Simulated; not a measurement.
A run of the program is set up as follows.

input.yaml

```yaml
crystal:
  lattice:
    - [2.79005, 0.0, 0.0]
    - [0.0, 2.79005, 0.0]
    - [0.0, 0.0, 2.79005]
  atoms:
    - { symbol: Nb, position: [0.0, 0.0, 0.0] }
    - { symbol: C, position: [0.5, 0.5, 0.5] }
kpoints:
  mp_grid: { grid: [10, 10, 10] }
scf:
  occupations: { method: fermi_dirac, width: 0.05 }
hamiltonian:
  xc: pbe
  pseudopotentials: { kind: all_electron, datasets: crystal }
output:
  forces: true
  stress: true
  eigenvalues: true
  efg: {}
  elf: true
  volumetric_format: npy
```

Potentials or basis: all-electron PAW datasets made for the crystal.

Command:

```sh
$ dft run input.yaml --threads 1 --pin off --max-ram 3072MiB --backend cpu --events-out ev --progress --plain --runs-dir out
```

(1) What does it give for the band gap on the k mesh?

(2) Estimate the pressure.

## Answers

(1) none (metal or under the smearing width).

(2) 0.0 GPa.

Timing: the run behind this (2 atoms in its input) needed 15 s of wall time on one thread of Intel Xeon at 2.5 GHz (Skylake/Cascade Lake), with a peak memory of 0.44 GiB. The host was shared with other jobs. The program was a development build.
